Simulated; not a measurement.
A Hf vacancy and an O vacancy, 2.05 Å apart on the ideal sites in monoclinic HfO2, 94 atoms, charge 0 (first site at 0.639, 0.521, 0.604 in fractions of the cell)

All numbers come from an electronic-structure code (PAW, plane waves, no spin–orbit coupling) at the single k point (¼, ¼, ¼) without its symmetry partners. The atoms were relaxed with PBEsol in a fixed cell; other functionals are single points on those atoms unless said otherwise. The valence top and gap of the host come from its small cell on a dense mesh, with the band extrema sought between the mesh points, lined up by the mean potential, PBEsol gap 3.97 eV, r²SCAN gap 4.58 eV.

Relaxed structure:

```yaml
crystal:
  lattice:
    - [10.19203, 0.00000, -0.02812]
    - [0.00000, 10.35305, 0.00000]
    - [-1.73065, 0.00000, 10.39827]
  atoms:
    - { symbol: Hf, position: [0.13727, 0.02027, 0.10383] }
    - { symbol: Hf, position: [0.12997, 0.01768, 0.60195] }
    - { symbol: Hf, position: [0.13499, 0.52118, 0.10100] }
    - { symbol: Hf, position: [0.14058, 0.52215, 0.60484] }
    - { symbol: Hf, position: [0.63849, 0.02354, 0.10291] }
    - { symbol: Hf, position: [0.63812, 0.02089, 0.60414] }
    - { symbol: Hf, position: [0.63803, 0.52031, 0.10481] }
    - { symbol: Hf, position: [0.36109, 0.27104, 0.14716] }
    - { symbol: Hf, position: [0.35397, 0.25561, 0.65568] }
    - { symbol: Hf, position: [0.36167, 0.77228, 0.14605] }
    - { symbol: Hf, position: [0.35871, 0.77278, 0.64393] }
    - { symbol: Hf, position: [0.86125, 0.27242, 0.14715] }
    - { symbol: Hf, position: [0.85636, 0.27582, 0.64406] }
    - { symbol: Hf, position: [0.85696, 0.77065, 0.14519] }
    - { symbol: Hf, position: [0.85414, 0.76288, 0.64321] }
    - { symbol: Hf, position: [0.36230, 0.49119, 0.38661] }
    - { symbol: Hf, position: [0.36052, 0.47956, 0.89603] }
    - { symbol: Hf, position: [0.36088, 0.97800, 0.39530] }
    - { symbol: Hf, position: [0.36316, 0.97652, 0.89688] }
    - { symbol: Hf, position: [0.85677, 0.47891, 0.39983] }
    - { symbol: Hf, position: [0.85602, 0.47920, 0.89163] }
    - { symbol: Hf, position: [0.85586, 0.97728, 0.39536] }
    - { symbol: Hf, position: [0.85807, 0.97699, 0.89441] }
    - { symbol: Hf, position: [0.13924, 0.22919, 0.35386] }
    - { symbol: Hf, position: [0.13478, 0.22957, 0.85537] }
    - { symbol: Hf, position: [0.13405, 0.72941, 0.35275] }
    - { symbol: Hf, position: [0.13747, 0.72901, 0.85348] }
    - { symbol: Hf, position: [0.63956, 0.22905, 0.35658] }
    - { symbol: Hf, position: [0.64196, 0.23479, 0.85174] }
    - { symbol: Hf, position: [0.63842, 0.72334, 0.36053] }
    - { symbol: Hf, position: [0.63946, 0.72440, 0.84988] }
    - { symbol: O, position: [0.03581, 0.16637, 0.17427] }
    - { symbol: O, position: [0.03278, 0.16490, 0.67312] }
    - { symbol: O, position: [0.03164, 0.66694, 0.17004] }
    - { symbol: O, position: [0.03632, 0.66661, 0.67061] }
    - { symbol: O, position: [0.53323, 0.16719, 0.17145] }
    - { symbol: O, position: [0.53492, 0.17751, 0.66332] }
    - { symbol: O, position: [0.52913, 0.65944, 0.17934] }
    - { symbol: O, position: [0.52495, 0.66213, 0.67705] }
    - { symbol: O, position: [0.46466, 0.41405, 0.07638] }
    - { symbol: O, position: [0.46685, 0.91530, 0.07697] }
    - { symbol: O, position: [0.46153, 0.92004, 0.57927] }
    - { symbol: O, position: [0.96446, 0.41496, 0.07530] }
    - { symbol: O, position: [0.97379, 0.41244, 0.57690] }
    - { symbol: O, position: [0.96366, 0.91640, 0.07817] }
    - { symbol: O, position: [0.96126, 0.91255, 0.57581] }
    - { symbol: O, position: [0.46740, 0.33852, 0.33282] }
    - { symbol: O, position: [0.46720, 0.34176, 0.81742] }
    - { symbol: O, position: [0.46347, 0.83386, 0.32820] }
    - { symbol: O, position: [0.46483, 0.83276, 0.82678] }
    - { symbol: O, position: [0.97077, 0.33599, 0.32754] }
    - { symbol: O, position: [0.97149, 0.33909, 0.82665] }
    - { symbol: O, position: [0.96255, 0.83225, 0.32755] }
    - { symbol: O, position: [0.96667, 0.83616, 0.82683] }
    - { symbol: O, position: [0.03032, 0.08332, 0.41977] }
    - { symbol: O, position: [0.03125, 0.08400, 0.92275] }
    - { symbol: O, position: [0.03969, 0.57820, 0.42062] }
    - { symbol: O, position: [0.03448, 0.58324, 0.92029] }
    - { symbol: O, position: [0.53220, 0.08368, 0.42137] }
    - { symbol: O, position: [0.53308, 0.08515, 0.91860] }
    - { symbol: O, position: [0.52838, 0.59001, 0.43275] }
    - { symbol: O, position: [0.53149, 0.58609, 0.92495] }
    - { symbol: O, position: [0.22292, 0.37993, 0.24038] }
    - { symbol: O, position: [0.22219, 0.37718, 0.74170] }
    - { symbol: O, position: [0.22229, 0.87879, 0.23855] }
    - { symbol: O, position: [0.22234, 0.88002, 0.73967] }
    - { symbol: O, position: [0.72454, 0.37852, 0.23968] }
    - { symbol: O, position: [0.73365, 0.37074, 0.75007] }
    - { symbol: O, position: [0.72107, 0.87944, 0.23948] }
    - { symbol: O, position: [0.72064, 0.87815, 0.73869] }
    - { symbol: O, position: [0.27492, 0.12874, 0.01058] }
    - { symbol: O, position: [0.26899, 0.12671, 0.51030] }
    - { symbol: O, position: [0.27532, 0.62939, 0.00961] }
    - { symbol: O, position: [0.27725, 0.62993, 0.50793] }
    - { symbol: O, position: [0.77633, 0.13031, 0.00983] }
    - { symbol: O, position: [0.77523, 0.12314, 0.51165] }
    - { symbol: O, position: [0.77377, 0.62725, 0.01076] }
    - { symbol: O, position: [0.79245, 0.63718, 0.49726] }
    - { symbol: O, position: [0.27601, 0.12159, 0.26114] }
    - { symbol: O, position: [0.27528, 0.12023, 0.76051] }
    - { symbol: O, position: [0.27202, 0.62252, 0.25610] }
    - { symbol: O, position: [0.27594, 0.62094, 0.75974] }
    - { symbol: O, position: [0.77551, 0.12171, 0.26006] }
    - { symbol: O, position: [0.77332, 0.11840, 0.75945] }
    - { symbol: O, position: [0.77291, 0.62020, 0.25663] }
    - { symbol: O, position: [0.78782, 0.63157, 0.77003] }
    - { symbol: O, position: [0.26281, 0.37515, 0.50256] }
    - { symbol: O, position: [0.22395, 0.37077, 0.99103] }
    - { symbol: O, position: [0.22027, 0.87059, 0.48796] }
    - { symbol: O, position: [0.22372, 0.87147, 0.98988] }
    - { symbol: O, position: [0.73564, 0.36007, 0.48497] }
    - { symbol: O, position: [0.72129, 0.37194, 0.99271] }
    - { symbol: O, position: [0.71653, 0.87167, 0.49079] }
    - { symbol: O, position: [0.72232, 0.87002, 0.98879] }
```

Chemical potentials μ are those of reference phases of the elements at zero temperature by the same functional (the usual solids, diamond for C, grey Sn, and the molecules H2, N2, O2, F2, Cl2, Br2 and S8).

```
functional  E(defect) − E(host) − Σ nμ + q·E_VBM (eV)  monopole (eV)  alignment (eV)  formation energy at E_F = VBM (eV)  moment (μB)             wall time, shared host
    PBEsol                                      15.85           0.00            0.00                               15.85          2.0  15 s on NVIDIA GB200 (relaxation)
    r²SCAN                                      16.90           0.00            0.00                               16.90          2.0               10 s on NVIDIA GB200
```

r²SCAN one-electron levels near the gap (the ten most localised at most), from the host's valence top:

| level (eV) | spin | filling | atoms sharing it | element of the atom with most weight |
| --- | --- | --- | --- | --- |
| -0.29 | up | 1.00 | 8.6 | O |
| -0.26 | down | 1.00 | 20.2 | O |
| -0.21 | up | 1.00 | 21.4 | O |
| -0.19 | down | 1.00 | 18.4 | O |
| -0.18 | up | 1.00 | 29.2 | spread |
| -0.13 | down | 1.00 | 21.8 | O |
| -0.06 | down | 0.95 | 15.4 | O |
| 0.00 | down | 0.05 | 22.4 | O |
| 0.62 | down | 0.00 | 3.0 | O |
| 4.77 | up | 0.00 | 44.0 | spread |

PBEsol tends to spread a hole over several anions where a hybrid would trap it on one, and single points on PBEsol atoms lack that distortion.

All elements are taken at their own reference at once; growth conditions shift these energies, within the limits that competing phases set.

One k point and a cell of this size can leave errors of several tenths of an eV in such numbers.

Removing Hf leaves four holes in the oxygen 2p states, and the two electrons released by the missing oxygen fill only half of them. This explains why no occupied vacancy level of the kind known for an isolated neutral oxygen vacancy in HfO2 appears in the gap: its electrons have dropped into the acceptor states of the Hf vacancy.

The two remaining holes differ in character. One occupies the empty spin-down level at 0.62 eV, low in the r²SCAN gap and shared by about 3.0 atoms, mainly oxygen. It is probably held by oxygen neighbours that have lost the attractive potential of the Hf cation. The other appears to lie in spread states at the valence top, so the moment of 2.0 μB is no evidence for two trapped holes.

The large formation energy reflects the cost of breaking strong, largely ionic Hf–O bonds, only partly offset by this electron transfer. Whether the two vacancies bind each other remains open without the energies of the isolated defects.
